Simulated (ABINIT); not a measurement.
**CuO in ABINIT: convergence with k mesh**

Crystal: CuO.

```
Cu O
1.0
     3.17550    0.00000    0.00000
     0.00000    3.17550    0.00000
     0.00000    0.00000    4.64953
Cu O
2 2
Direct
  0.99804 0.00095 0.99545
  0.49965 0.50733 0.00178
  0.50550 0.99608 0.26765
  0.99782 0.50034 0.72497
```

The cell was built by a generator and needn't be a form met in nature.

The cell isn't the ideal one: atoms moved at random, drawn with an rms of 0.05 Å.

| Property | Result |
| --- | --- |
| Program | ABINIT 10.8.3 (patched build) |
| Task | single point |
| Functional | PBE |
| Potentials or basis | SPMS NC PBE v1.0 |
| Cutoff | 1088 eV |
| k mesh | 1 × 1 × 1 |
| Occupations | gaussian, width 0.1 eV |
| Spin | no spin polarisation |

These are the settings of the first run; the series varies k mesh, with any setting tied to it.

Hardware: Arm Neoverse V2, on a shared host.

**Question.** The values tried are 1 × 1 × 1, 2 × 2 × 1, 2 × 2 × 2, 3 × 3 × 2, 4 × 4 × 3, 4 × 4 × 4, 5 × 5 × 4, 6 × 6 × 5, 8 × 8 × 6, loosest first. From which on does the energy stay within 1 meV/atom of the tightest run that finished?

**Answer.** From 4 × 4 × 3 on.

| k mesh | energy less the tightest run, at zero smearing (meV/atom) | pressure (GPa) | largest force (eV/Å) | SCF cycles | CPU time (s) |
| --- | --- | --- | --- | --- | --- |
| 1 × 1 × 1 | 1491.03 | 40.12 | 1.737 | 28 | 4.9 |
| 2 × 2 × 1 | 68.05 | 16.23 | 1.202 | 24 | 19 |
| 2 × 2 × 2 | 52.03 | 16.29 | 1.409 | 21 | 29 |
| 3 × 3 × 2 | -4.07 | 15.64 | 1.258 | 20 | 73 |
| 4 × 4 × 3 | -0.12 | 15.74 | 1.177 | 20 | 160 |
| 4 × 4 × 4 | -0.36 | 15.73 | 1.179 | 20 | 200 |
| 5 × 5 × 4 | 0.07 | 15.70 | 1.162 | 19 | 290 |
| 6 × 6 × 5 | 0.29 | 15.71 | 1.168 | 20 | 530 |
| 8 × 8 × 6 | 0.00 | 15.71 | 1.174 | 19 | 1100 |

Against the tightest run, the pressure stays within 0.1 GPa from 3 × 3 × 2 on. Not settled before the last step: the largest force (to 0.005 eV/Å). Meshes of other sizes hit other points, so gaps and Fermi surfaces needn't settle smoothly. The tightest run that finished is the yardstick and may itself not be fully converged.

Caveat, for the tightest run too: the run has no spin polarisation; semilocal functionals often make such compounds metallic where correlation or magnetic order opens a gap, which also shifts bond lengths.
